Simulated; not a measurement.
## FeBiO₃ at a changed volume: Contact hyperfine fields

Cell: a measured structure from the Crystallography Open Database (COD), relaxed with PBE at fixed cell and then changed (volume scaled by 1.02, ions relaxed).

Space group R3c:H (No. 161); a = 5.6139, c = 13.9442 Å, γ = 120.00°.

| site | Wyckoff | site symmetry | x | y | z |
| --- | --- | --- | --- | --- | --- |
| Fe | 6a | 3. | 0.6667 | 0.3333 | 0.3051 |
| Bi | 6a | 3. | 0.0000 | 0.0000 | 0.1957 |
| O | 18b | 1 | 0.0161 | 0.4350 | 0.2429 |

One atom of each set is listed; the run and its k-mesh use a cell of 10 atoms with edges of 5.61, 5.61, 5.67 Å.

Level of theory: DFT, PBE, plane waves and PAW, scalar-relativistic, collinear spin, 420 eV cutoff, Γ-centred 7×8×7 k-points, Fermi–Dirac smearing 0.02 eV. Start moments as typed (μB): 5 on each Fe, none on the rest. The program fits them to the shells of the files, so those used differ somewhat.

B_c = (2μ₀/3)μB(ρ↑ − ρ↓), with the spin density averaged over the Thomson radius around the nucleus, 7.77 T per e/Å³, positive along the up direction of the run. The valence column is what the valence and semicore waves of the PAW files give as listed; the rest comes from solving these waves and the inner shells again in each spin's potential.

(1) Give the site moments and the Fermi-contact fields.

Answers

(1) The cell's net moment is 0.00 μB. One atom of each set is listed; on Fe, Bi and O some atoms of the set carry the same values with the opposite sign.

```
site  m (μB)  B_c (T)  valence column (T)  rest (T)
  Fe    3.48    -33.7                37.6     -71.3
  Bi    0.00     11.8                11.7       0.1
   O    0.08      1.0                 1.9      -0.9
```

On Fe the field amounts to -9.7 T per μB of the site's moment: core polarisation sets it against the moment.

The moments were started parallel, and the run ended with some of them reversed. The magnetic order is the one that the run reached from its start moments, not necessarily the measured one. Spin–orbit coupling is left out, which matters on Bi. Semilocal functionals underestimate core polarisation, so for a given moment the contact field on a magnetic ion comes out too small, by up to a factor of two. Orbital and dipolar fields are left out; they are small for half-filled shells and for d³ or d⁸ ions in regular octahedra, but can rival the contact field on other open-shell ions. Fields under about 2 T can be off by more than a tenth.

The relaxation (5 steps) took 5.8 min of wall time (22 min of CPU time) and 3.3 GiB at its peak, on 4 threads of Intel Xeon Platinum 8488C (Sapphire Rapids) (x86_64; 8 cores open to the job, memory cap 8.0 GiB, no GPU), a shared host with a load of 0.6 a core.
